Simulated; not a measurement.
## LaIr2Si2 in the ThCr2Si2-type structure

Method: PBE, scalar-relativistic; no spin polarisation; PAW, 420 eV, 10×10×10 k-mesh, Gaussian smearing of 0.05 eV; PAW files: the program's generated set soft_2.

```
CELL_PARAMETERS angstrom
-2.07073 2.07073 5.18387
2.07073 -2.07073 5.18387
2.07073 2.07073 -5.18387
ATOMIC_POSITIONS crystal
La 0.00000 0.00000 0.00000
Ir 0.75000 0.25000 0.50000
Ir 0.25000 0.75000 0.50000
Si 0.37236 0.37236 0.00000
Si 0.62764 0.62764 0.00000
```

The start was a prototype's sites filled with these elements; the Crystallography Open Database holds the compound in this structure.

The cell has space group I4/mmm (read at 0.01 Å). In it the stress is 0.01, 0.01, 0.00, 0.00, 0.00, 0.00 GPa and the largest force component 0.000 eV/Å. Each change below starts from this cell, without further relaxation. Stress is in GPa, positive in compression, in the order xx, yy, zz, yz, xz, xy; energies are counted from the cell above and are free energies with the smearing's entropy, which match forces and stress in a metal.

**Question.** One atom was moved along a Cartesian axis, and these forces appeared. Which atom, and about how far?
```tsv
atom	Fx (eV/Å)	Fy	Fz
La1	-0.114	0.000	0.000
Ir2	0.011	0.000	0.000
Ir3	0.011	0.000	0.000
Si4	0.046	0.000	-0.001
Si5	0.046	0.000	0.001
```

**Answer.** Atom 1 (La) is moved by 0.02 Å along x; the energy changes by 1.1 meV per cell.

**Question.** What happens when atom 3 (Ir) is moved by 0.05 Å along y?

**Answer.** The energy changes by 20.0 meV per cell, and the force on it along the shift is -0.801 eV/Å (−F/u = 16.03 eV/Å²). Stress: 0.12, 0.22, 0.07, -0.64, 0.00, 0.00.
| atom | Fx (eV/Å) | Fy | Fz |
| --- | --- | --- | --- |
| La1 | 0.000 | 0.027 | 0.003 |
| Ir2 | 0.000 | 0.394 | 0.002 |
| Ir3 | 0.000 | -0.801 | 0.028 |
| Si4 | 0.000 | 0.012 | 0.002 |
| Si5 | 0.000 | 0.368 | -0.034 |
In a harmonic crystal the energy would rise by −½F·u = ½ × 16.03 × 0.05² eV = 20.0 meV, which matches.

**Question.** What stress follows from an engineering strain of -2 % in xz, atoms carried along?

**Answer.** 0.14, 0.05, 0.06, 0.00, 2.40, 0.00 GPa; the energy changes by 13.3 meV per cell.
| atom | Fx (eV/Å) | Fy | Fz |
| --- | --- | --- | --- |
| La1 | 0.000 | 0.000 | 0.000 |
| Ir2 | 0.142 | 0.000 | 0.007 |
| Ir3 | -0.142 | 0.000 | -0.007 |
| Si4 | 0.118 | 0.000 | 0.009 |
| Si5 | -0.118 | 0.000 | -0.009 |
The change of the stress over the strain gives a clamped-atom stiffness of about 120 GPa for this component.
In a harmonic crystal the energy would rise by V(½Cε² − σ₀ε), with σ₀ the stress of the unstrained cell, = 13.3 meV, which matches.

**Question.** A single strain component, atoms carried along, gave the stress 0.04, 0.04, 0.00, 0.00, 0.00, 1.35. Which component, and about how large?

**Answer.** An engineering strain of -1 % in xy; the energy changes by 3.7 meV per cell.

**Question.** All atoms and the cell are disturbed at random:
```
CELL_PARAMETERS angstrom
-2.04539 2.13018 5.24208
2.04346 -2.05314 5.21054
2.06828 2.07603 -5.21131
ATOMIC_POSITIONS crystal
La 0.01587 0.95933 0.00007
Ir 0.80480 0.26465 0.53950
Ir 0.22793 0.78412 0.50872
Si 0.36545 0.39299 0.01523
Si 0.58595 0.59892 0.93648
```
Give the energy change, the stress and the forces.

**Answer.** 1085.9 meV per cell; stress 4.28, 3.12, 1.15, 0.87, 1.57, -3.83 GPa.
```tsv
atom	Fx (eV/Å)	Fy	Fz
La1	0.859	-1.219	1.379
Ir2	0.827	-4.115	-2.040
Ir3	-1.882	1.855	-0.819
Si4	-0.300	2.361	0.773
Si5	0.496	1.119	0.707
```

**Question.** All atoms and the cell are disturbed at random:
```xyz
5
Lattice="-2.0254 2.0418 5.1077 2.0614 -2.1394 5.1610 2.0131 2.1270 -5.1467" Properties=species:S:1:pos:R:3 pbc="T T T"
La    0.0121   -0.0107    0.0151
Ir   -0.0092    2.0577    2.5174
Ir    2.0345   -0.0668    2.5816
Si    0.0172   -0.0184    3.8173
Si    0.0304   -0.0299    6.4594
```
Give the energy change, the stress and the forces.

**Answer.** 100.3 meV per cell; stress 6.40, 1.92, 4.69, 2.92, -0.86, 0.79 GPa.
| atom | Fx (eV/Å) | Fy | Fz |
| --- | --- | --- | --- |
| La1 | -0.058 | 0.157 | -0.172 |
| Ir2 | 0.140 | -0.288 | 0.462 |
| Ir3 | 0.241 | 0.948 | 0.013 |
| Si4 | -0.190 | -0.090 | 0.369 |
| Si5 | -0.134 | -0.727 | -0.673 |

These numbers lack spin–orbit coupling. The cell is a metal with an odd number of electrons, and spin polarisation wasn't tried. The relaxed cell is 4 % larger in volume than the cell of this structure in the Crystallography Open Database (17.18 Å³/atom, 1984).

Timing: 7 timed runs behind this (PBE single point; inputs of 5 atoms) took 9.5 to 82 s of wall time each (median 29 s), on 4 threads of AMD EPYC (Zen 3). Launch command: `dft run input.yaml --threads 4 --pin off --max-ram 8192MiB --backend cpu --events-out ev --progress --plain --runs-dir out`. The hosts were shared, and the program was a development build.
